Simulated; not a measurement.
MgF2 in the fluorite structure, relaxed with r2SCAN: 9 runs, each a construction of maximally localised Wannier functions. Space group Fm-3m (No. 225), cubic; conventional cell a = 4.923 Å, 9.94 Å³ an atom. Mg is surrounded by 8 F at 2.13 Å; F is surrounded by 4 Mg at 2.13 Å. (Calculated; spin-unpolarised; the phase may be known or hypothetical.)

```yaml
crystal:
  lattice:
    - [0.00000, 2.46134, 2.46134]
    - [2.46134, 0.00000, 2.46134]
    - [2.46134, 2.46134, 0.00000]
  atoms:
    - { symbol: Mg, position: [0.00000, 0.00000, 0.00000] }
    - { symbol: F, position: [0.25000, 0.25000, 0.25000] }
    - { symbol: F, position: [0.75000, 0.75000, 0.75000] }
```

Windows count from the top of the filled bands; a dash means that no such window was set (without an outer window there is no disentanglement). Rows marked drawn have settings drawn at random (some not listed).

```tsv
functional	SCF mesh	trial orbitals	functions	mesh	window (eV)	frozen (eV)	settings	Ω total (Å²)	Ω invariant (Å²)	largest spread (Å²)	least projectability	interpolation miss of the model's filled bands (eV, to the nearest computed level)
PBE	8×8×8	F s, F p	8	4×4×4	–	–	chosen	3.41	2.81	0.43	0.98	0.020
PBE	8×8×8	F s, F p	8	8×8×8	–	–	chosen	3.51	2.90	0.44	0.98	0.001
PBE	8×8×8	F p	6	6×6×6	–	–	chosen	3.45	3.43	0.57	0.95	0.002
r2SCAN	8×8×8	F p	6	6×6×6	–	–	chosen	3.37	3.36	0.56	0.95	0.001
HSE06	6×6×6	F p	6	6×6×6	–	–	chosen	3.35	3.33	0.56	0.95	–
PBE	8×8×8	F p (plain search)	6	6×6×6	–	–	drawn	3.45	3.43	0.58	0.95	0.003
```

**Question.** Estimate from these rows what the further settings give.
```csv
functional,SCF mesh,trial orbitals,functions,mesh,window (eV),frozen (eV),settings
PBE,8×8×8,"F s, F p",8,6×6×6,–,–,chosen
r2SCAN,8×8×8,"F s, F p",8,6×6×6,–,–,chosen
HSE06,6×6×6,"F s, F p",8,6×6×6,–,–,chosen
```

**Answer.**

| functional | SCF mesh | trial orbitals | functions | mesh | window (eV) | frozen (eV) | settings | Ω total (Å²) | Ω invariant (Å²) | largest spread (Å²) | least projectability | interpolation miss of the model's filled bands (eV, to the nearest computed level) |
| --- | --- | --- | --- | --- | --- | --- | --- | --- | --- | --- | --- | --- |
| PBE | 8×8×8 | F s, F p | 8 | 6×6×6 | – | – | chosen | 3.49 | 2.87 | 0.44 | 0.98 | 0.002 |
| r2SCAN | 8×8×8 | F s, F p | 8 | 6×6×6 | – | – | chosen | 3.42 | 2.81 | 0.43 | 0.98 | 0.001 |
| HSE06 | 6×6×6 | F s, F p | 8 | 6×6×6 | – | – | chosen | 3.39 | 2.78 | 0.42 | 0.98 | – |

For F s, F p with PBE the spread goes 3.41 Å² (4×4×4), 3.49 Å² (6×6×6), 3.51 Å² (8×8×8): finite differences on a coarse mesh understate it.

Run times: 9 timed runs behind this (inputs of 3 atoms) needed 0.84 to 30 s of wall time each (median 1.7 s), on 4 threads of Arm Neoverse V1. Launch command: `dft run input.yaml --threads 4 --pin off --max-ram 3686MiB --backend cpu --events-out ev --progress --plain --runs-dir out`. The hosts were shared with other jobs. The program was a development build.
